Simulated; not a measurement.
The elements of this relaxed trial crystal are hidden behind letters.

```
lattice vectors (Å)
   0.0000    3.9102    3.9102
   3.9102    0.0000    3.9102
   3.9102    3.9102    0.0000
fractional positions
X 0.5000 0.5000 0.5000
Z 0.8755 0.8755 0.8755
Z 0.3736 0.8755 0.8755
Z 0.2500 0.2500 0.2500
Z 0.8755 0.3736 0.8755
Z 0.8755 0.8755 0.3736
```

These are results of an electronic-structure code, DFT PBE, scalar-relativistic, plane waves, PAW, not measurements. Cutoff 420 eV, Γ-centred 8×8×8 mesh (6-atom cell), Gaussian smearing of 0.10 eV, no spin polarisation.

- Space group: F-43m (No. 216)
- Conventional cell: a = 7.820 Å
- Volume per atom: 19.93 Å³
- Density: 5.83 g/cm³
- Energy over the elements: +0.11 eV/atom
- Gap on the 8×8×8 mesh of the 6-atom cell: 0 eV (a metal)

Energies are uncorrected and count from the elements' standard states at the same level.

Task: X is a d-block element of period 4 and Z is a p-block element of period 4. Which elements are they?

Result: X = Sc, Z = As, so the formula is ScAs5. Density times volume gives a mean mass of 5.83 × 19.93/1.6605 = 70.0 u per atom, and this set has 69.9 u. Around Sc lie 16 As at 3.24–3.39 Å; As on a site of symmetry 3m is surrounded by 6 As at 2.75–2.78 Å, 3 As at 3.24 Å and 3 Sc at 3.24 Å; As on a site of symmetry -43m has 12 As at 3.24 Å and 4 Sc at 3.39 Å. Other sets within the hints have nearly the same mass, so mass alone doesn't settle it; this one was computed.

Symmetry constrained the relaxation, so the result can be a saddle point. Another cell of ScAs5 relaxed alike, in P-6m2, lies 182 meV/atom lower, so this cell isn't the stable form at this level.

Wall-clock times with 6 atoms in the input, where recorded: PBE single point (2 runs), 5.6 to 17 s each; PBE cell relaxation (3 runs), 27 s to 7.4 min each. They ran on one thread of Arm Neoverse V1. Launch command: `dft run input.yaml --threads 1 --pin off --max-ram 2560MiB --backend cpu --events-out ev --progress --plain --runs-dir out`. This isn't a like-for-like benchmark. The hosts were shared, so the times are rough. The program was a development build.
